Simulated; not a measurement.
A relaxed cell of HfS2 is given with its symmetry left out. The cell was found from a structure generator's guess, not taken from experiment.

Method: DFT PBE, scalar-relativistic, plane waves, PAW. Cutoff 420 eV, Γ-centred mesh, Gaussian smearing, no spin polarisation.

This is a two-dimensional sheet: the third axis spans vacuum and isn't periodic.

```xyz
3
Lattice="3.6518 0.0000 0.0000 -1.8259 3.1625 0.0000 0.0000 0.0000 29.8738" Properties=species:S:1:pos:R:3 pbc="T T F"
Hf    0.0000    0.0000    9.0000
S     1.8259    1.0542    7.5534
S     0.0000    2.1083   10.4466
```

Energies over the elements count from the elements' standard structures at the same level, with no fitted energy shifts.

Task: What layer group does it have?

Result: p-3m1 (No. 72). In-plane cell: a = 3.652 Å, b = 3.652 Å, γ = 120.0°, thickness 2.89 Å between the outermost nuclei. Hf at height 1.45 Å has 6 S at 2.56 Å; S at height 0.00 Å has 3 Hf at 2.56 Å.

Task: How far does it lie from the elements in energy?

Result: −1.575 eV/atom. Whether it is stable depends on the other phases of the system, which aren't compared here.

Task: Is it a metal?

Result: No, the gap on the 12×12×1 mesh is 1.31 eV.

The last run used a 12×12×1 mesh for its 3-atom cell and Gaussian smearing of 0.02 eV. Spin–orbit coupling, which can matter for Hf, is left out. Kohn–Sham gaps at this level usually fall short of measured ones. The reference form of S is held partly by dispersion forces, which this level lacks. Symmetry constrained the relaxation, so the result can be a saddle point.

Wall time of the runs with 3 atoms in the input, where recorded: PBE single point, 3.7 s; PBE cell relaxation, 23 s. They ran on one thread of Arm Neoverse V2. Launch command: `dft run input.yaml --threads 1 --pin off --max-ram 3072MiB --backend cpu --events-out ev --progress --plain --runs-dir out`. This isn't a like-for-like benchmark. The hosts were shared with other jobs. The program was a development build.
